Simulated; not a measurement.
Level of theory: DFT PBE, scalar-relativistic, plane waves, PAW. The final run on the 8-atom cell used 420 eV, a Γ-centred 8×8×4 mesh, 0.02 eV smearing and no spin polarisation.

Formation energies are uncorrected and count from the elements' standard states at the same level.

Question: Suggest a trial structure for a tetragonal semiconductor that holds Cd and 2 more elements, with a gap near 1.6 eV, a formation energy near −0.77 eV/atom and about 22 Å³ per atom, in a cell of 8 atoms.

Answer: Zn3CdS4, space group P-4m2 (No. 115). Around Zn on a site of symmetry 2mm lie 4 S at 2.36–2.37 Å; Zn on a site of symmetry -4m2 is surrounded by 4 S at 2.37 Å; around Cd lie 4 S at 2.54 Å; around S on its first site lie 4 Zn at 2.37 Å; 1 more site not described.

```
CELL_PARAMETERS angstrom
3.92143 0.00000 0.00000
0.00000 3.92143 0.00000
0.00000 0.00000 11.19598
ATOMIC_POSITIONS crystal
Zn 0.50000 0.50000 0.26219
Zn 0.00000 0.00000 0.50000
Zn 0.50000 0.50000 0.73781
Cd 0.00000 0.00000 0.00000
S 0.50000 0.00000 0.38115
S 0.00000 0.50000 0.61885
S 0.50000 0.00000 0.85585
S 0.00000 0.50000 0.14415
```

- Volume per atom: 21.52 Å³
- Density: 4.21 g/cm³
- Formation energy: −0.769 eV/atom
- Gap on the 8×8×4 mesh of the 8-atom cell: 1.63 eV

The structure comes from a generated guess, relaxed at this level; another structure or a mixture of phases may lie lower. Other answers may fit too; this one was computed.

Kohn–Sham gaps at this level usually fall short of measured ones. The reference form of S is held partly by dispersion forces, which this level lacks. A structure relaxed within its symmetry needn't be a true minimum.

Wall-clock times with 8 atoms in the input, where recorded: PBE single point, 4 s; PBE cell relaxation, 20 s. They ran on 4 threads of Arm Neoverse V2. Launch command: `dft run input.yaml --threads 4 --pin off --max-ram 8192MiB --backend cpu --events-out ev --progress --plain --runs-dir out`. The times give a sense of scale, and aren't a controlled comparison. The hosts were shared with other jobs. The program was a development build.
